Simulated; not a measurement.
The calculation used an electronic-structure code, DFT PBE, scalar-relativistic, plane waves, PAW. All cells share a 420 eV cutoff and Γ-centred k meshes spaced at most about 0.3 Å⁻¹ (about 0.25 or finer for metals, 2π included). No spin polarisation.

All energies are static (0 K, no zero-point motion).

**Question.** Order these relaxed structures of Hg₂O by energy, lowest first, with the energy over the lowest of them.
A.

```xyz
3
Lattice="1.7410 1.0052 5.1421 -1.7410 1.0052 5.1421 0.0000 -2.0104 5.1421" Properties=species:S:1:pos:R:3 pbc="T T T"
Hg    0.0000    0.0000   11.7536
Hg    0.0000    0.0000    3.6727
O     0.0000    0.0000    0.0000
```

B.

```xyz
3
Lattice="-1.5448 1.5448 5.3372 1.5448 -1.5448 5.3372 1.5448 1.5448 -5.3372" Properties=species:S:1:pos:R:3 pbc="T T T"
Hg    0.0000    0.0000    3.8359
Hg    0.0000    0.0000    6.8385
O     0.0000    0.0000    0.0000
```

C.

```xyz
3
Lattice="2.8420 -3.1666 0.0000 2.8420 3.1666 0.0000 -0.2152 0.0000 3.8116" Properties=species:S:1:pos:R:3 pbc="T T T"
Hg    1.6515    0.0000    1.2073
Hg    3.8173    0.0000    2.6043
O     0.0000    0.0000    0.0000
```

D.

```xyz
3
Lattice="2.6059 -2.5450 0.0000 2.6059 2.5450 0.0000 -1.1023 0.0000 5.0843" Properties=species:S:1:pos:R:3 pbc="T T T"
Hg    0.1778    0.5009    3.6350
Hg    3.9318    0.5009    1.4493
O     2.6059   -0.3391    0.0000
```

**Answer.** D (0 meV/atom), C (82 meV/atom), A (121 meV/atom), B (345 meV/atom). Forms: D C2; C C2/m; A anti-cadmium chloride type, R-3m; B I4/mmm. Counting O atoms around Hg (those within 1.25 times the shortest such distance or 1.15 times the sum of covalent radii; a plus sign parts nearer from farther groups; the shortest distance is added where it is long for a bond): D has Hg 1+1; C has Hg 1; A has Hg 3 from 2.5 Å; B has Hg 4 from 2.7 Å. All come from invented guesses.

No dispersion correction is applied, so the spacing and binding between layers, chains or molecules are poorly described (C2, C2/m), and this can change margins and order among such cells. Spin–orbit coupling, which can matter for Hg, is left out. Cells relaxed within their symmetry can be saddle points. Some structure types and database cells were kept out of the candidates from the start, so a known form may be missing.
